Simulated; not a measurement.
The elements of this relaxed trial crystal are hidden behind letters.

```
lattice vectors (Å)
   3.2718    0.0000    0.0000
  -1.6359    2.8335    0.0000
   0.0000    0.0000   10.6300
fractional positions
X 0.6667 0.3333 0.8441
X 0.3333 0.6667 0.3441
X 0.0000 0.0000 0.5943
X 0.0000 0.0000 0.0943
Z 0.6667 0.3333 0.6559
Z 0.3333 0.6667 0.1559
Z 0.0000 0.0000 0.4057
Z 0.0000 0.0000 0.9057
```

Theory: DFT PBE, scalar-relativistic, plane waves, PAW. Cutoff 420 eV, Γ-centred 12×12×4 mesh (8-atom cell), Gaussian smearing of 0.02 eV, no spin polarisation.

```
Space group                                : P6_3mc (No. 186)
Conventional cell                          : a = 3.272 Å, c = 10.630 Å
Volume per atom                            : 12.32 Å³
Density                                    : 5.49 g/cm³
Formation energy                           : −1.420 eV/atom
Gap on the 12×12×4 mesh of the 8-atom cell : 0.69 eV
```

Energies are uncorrected and count from the elements' standard states at the same level.

Problem. X is a d-block element of period 4 and Z is a p-block element of period 2. Which elements are they?

Solution. X = Zn, Z = O, so the formula is ZnO. Density times volume gives a mean mass of 5.49 × 12.32/1.6605 = 40.7 u per atom, and this set has 40.7 u. Among the elements that the hints allow, noble gases aside, only these give it. Zn on its first site is surrounded by 4 O at 2.00 Å; Zn on its second site is surrounded by 4 O at 2.00–2.01 Å; O on its first site is surrounded by 4 Zn at 2.00 Å; 1 more site not described.

Kohn–Sham gaps at this level usually fall short of measured ones. A later test with randomly moved atoms came back to the same energy, though modes that don't fit the test's cell weren't probed.

Wall time of the runs with 8 atoms in the input, where recorded: PBE single point, 0.69 s; PBE cell relaxation, 5.2 s. They ran on 4 threads of AMD EPYC 9R45 (Zen 5). Launch command: `dft run input.yaml --threads 4 --pin off --max-ram 8192MiB --backend cpu --events-out ev --progress --plain --runs-dir out`. The times give a sense of scale, and aren't a controlled comparison. The hosts were shared with other jobs. The program was a development build.
